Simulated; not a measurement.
Method: DFT PBE, scalar-relativistic, plane waves, PAW. All cells share a 420 eV cutoff and Γ-centred k meshes spaced at most about 0.3 Å⁻¹ (about 0.25 or finer for metals, 2π included). No spin polarisation in the final relaxations.

These are static total energies at zero pressure.

Two forms of CaAlO were relaxed alike.

A.

```xyz
3
Lattice="-1.9080 2.4221 3.6157 1.9080 -2.4221 3.6157 1.9080 2.4221 -3.6157" Properties=species:S:1:pos:R:3 pbc="T T T"
Ca    1.9080    0.0000    0.0000
Al    0.0000    2.4221    0.0000
O     0.0000    0.0000    3.6157
```

B.

```xyz
3
Lattice="3.2617 0.0000 0.0000 0.0000 3.2617 0.0000 0.0000 0.0000 4.7243" Properties=species:S:1:pos:R:3 pbc="T T T"
Ca    0.0000    0.0000    0.0000
Al    1.6309    1.6309    2.3622
O     0.0000    0.0000    2.3622
```

Question: Which would you expect to be lower, and how large is the difference?

Answer: B is lower, by 21 meV/atom. A has space group Immm (No. 71), 22.3 Å³/atom and no gap on its mesh; B has space group P4/mmm (No. 123), 16.8 Å³/atom and no gap. Counting O atoms around Al and Ca (those within 1.25 times the shortest such distance or 1.15 times the sum of covalent radii, 1.27 where that leaves under three; the shortest distance is added where it exceeds 1.18 times the sum of covalent radii), A has Ca 2, Al 2 and B has Ca 2, Al 4 from 2.3 Å. The denser one is the lower, and pressure would at first widen the difference. In A, around Ca lie 2 O at 2.42 Å, 4 Al at 3.08 Å, 2 Al at 3.62 Å and 2 Ca at 3.82 Å; Al is surrounded by 2 O at 1.91 Å, 4 Ca at 3.08 Å and 2 Ca at 3.62 Å; around O lie 2 Al at 1.91 Å and 2 Ca at 2.42 Å. In B, around Ca lie 2 O at 2.36 Å, 4 Ca at 3.26 Å and 8 Al at 3.30 Å; around Al lie 4 O at 2.31 Å, 4 Al at 3.26 Å and 8 Ca at 3.30 Å; O is surrounded by 4 Al at 2.31 Å and 2 Ca at 2.36 Å. Both come from invented guesses. A third cell relaxed alike, in Pmma, lies 0.47 eV/atom below the lower of the two.

In Immm, P4/mmm an odd number of electrons in the primitive cell allows no gap without spin; a larger cell or a magnetic state could open one. Cells relaxed within their symmetry can be saddle points.

Run times: 3 of the runs behind this (PBE cell relaxation; inputs of 3 to 6 atoms) took 88 s to 7.1 min of wall time each, on one thread of Intel Xeon at 2.5 GHz (Skylake/Cascade Lake). Launch command: `dft run input.yaml --threads 1 --pin off --max-ram 2560MiB --backend cpu --events-out ev --progress --plain --runs-dir out`. The hosts were shared, and the program was a development build.
